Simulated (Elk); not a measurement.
The nuclei carry fractional charges, and the cell as many electrons: an alchemical model of alloying.

Elk 11.2.3 (with local patches), all-electron APW+lo, PBEsol, scalar-relativistic bands, R·Kmax = 7.5, lmax = 8, energies extrapolated to zero smearing, Fermi–Dirac smearing of 0.054 eV, spheres of 2.37 bohr, meshes bcc 18×18×18, fcc 17×17×17, hcp 16×16×9; all structures at 14.22 Å³/atom, hcp at c/a = 1.62. For eight real non-magnetic metals such differences agreed with a second LAPW code within 2 meV/atom on the same meshes, but the meshes themselves leave up to 10 meV/atom. N(EF) comes from the interpolated density of states. The volume was set, not relaxed.

```json
{"structure": "bcc", "E − E(bcc, no spin) (meV/atom)": "0.0", "N(EF), interpolated DOS (states/eV/atom)": "1.68"}
{"structure": "fcc", "E − E(bcc, no spin) (meV/atom)": "-371.9", "N(EF), interpolated DOS (states/eV/atom)": "1.44"}
{"structure": "hcp", "E − E(bcc, no spin) (meV/atom)": "-263.2", "N(EF), interpolated DOS (states/eV/atom)": "1.68"}
```

Which nuclear charge gives this table?

Z = 77.54, between Ir and Pt. Other candidates weren't computed, and some may come near.

Timing: 3 timed runs behind this took 53 s to 2.1 min of wall time each, on one thread of Arm Neoverse N1. Launch command: `OMP_NUM_THREADS=1 elk`. The hosts were shared with other jobs, which can slow a run.
